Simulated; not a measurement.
# NiO2: the cost of one run

Computed with an electronic-structure code (DFT, PBE, PAW with the program's default frozen-core files, scalar-relativistic, unless a step's input says otherwise).

## 1. Starting point

The structure is trigonal, space group P-3m1 (No. 164). The conventional cell has a = 2.799 Å, b = 2.799 Å, c = 4.618 Å, α = 90.00°, β = 90.00°, γ = 120.00°. Ni (site symmetry -3m) is surrounded by 6 O at 1.88 Å. Around O (site symmetry 3m) lie 3 Ni at 1.88 Å.

Structure file:

```cif
data_structure
_symmetry_space_group_name_H-M 'P 1'
_symmetry_Int_Tables_number 1
_cell_length_a 2.7988
_cell_length_b 2.7988
_cell_length_c 4.6183
_cell_angle_alpha 90.000
_cell_angle_beta 90.000
_cell_angle_gamma 120.000
_cell_volume 31.33
loop_
_atom_site_label
_atom_site_type_symbol
_atom_site_fract_x
_atom_site_fract_y
_atom_site_fract_z
_atom_site_occupancy
Ni1 Ni 0.00000 0.00000 0.50000 1
O1 O 0.66667 0.33333 0.70604 1
O2 O 0.33333 0.66667 0.29396 1
```

Atoms are numbered in the order of the input: Ni1, O2, O3.

## 2. Free moments from the typed start, PAW

Contents of input.yaml:

```yaml
crystal:
  lattice:
    - [2.798781865, 0.0, 0.0]
    - [-1.3993909325, 2.4238161948, 0.0]
    - [0.0, 0.0, 4.618273]
  atoms:
    - { symbol: Ni, position: [0.0, 0.0, 0.5], spin: 1.5 }
    - { symbol: O, position: [0.6666666667, 0.3333333333, 0.706039] }
    - { symbol: O, position: [0.3333333333, 0.6666666667, 0.293961] }
magnetization:
  spin_polarized: true
kpoints:
  mp_grid: { grid: [9, 9, 5] }
scf:
  occupations: { method: fermi_dirac, width: 0.03 }
  lower_state_search: "off"
hamiltonian:
  xc: pbe
  pseudopotentials: { kind: paw }
output:
  forces: true
  stress: true
  eigenvalues: true
  populations: true
  dos: { projected: true, de: 0.1, e_range: [-8, 5] }
  write_density: true
  write_potential: true
  elf: true
  volumetric_format: npy
```

Launch:

```
> dft run input.yaml --threads 2 --pin off --max-ram 6144MiB --backend cpu --events-out ev --progress --plain --runs-dir out
```

What time and memory should one allow on 2 threads of Arm Neoverse V1, shared host?

About 4.9 s, with a peak of 0.31 GiB.
